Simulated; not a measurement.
Li, diamond: geometry optimisation

All numbers below come from DFT, PBEsol, plane waves (420 eV) with PAW, scalar-relativistic. The PAW files were generated under PBE, with cores re-solved for the functional.

k-point mesh 9×9×9, Fermi-Dirac smearing 0.1 eV, no spin polarisation. Cell and atoms relax.

Starting structure:

```
CELL_PARAMETERS angstrom
0.00000 3.07838 3.07838
3.07838 0.00000 3.07838
3.07838 3.07838 0.00000
ATOMIC_POSITIONS crystal
Li 0.12500 0.12500 0.12500
Li 0.87500 0.87500 0.87500
```

Question: The pressure at the start is -0.6 GPa. By how much does the volume change?

Answer: From 29.17 to 25.61 Å³ per atom, -12.2 %. The final cell has a = 5.895 Å.

Question: How much energy does the relaxation gain?

Answer: 7.5 meV per atom.

Cost: the PBEsol relaxation behind this (2 atoms in its input) took 1.9 s of wall time on 2 threads (processor not recorded). The program was a development build.
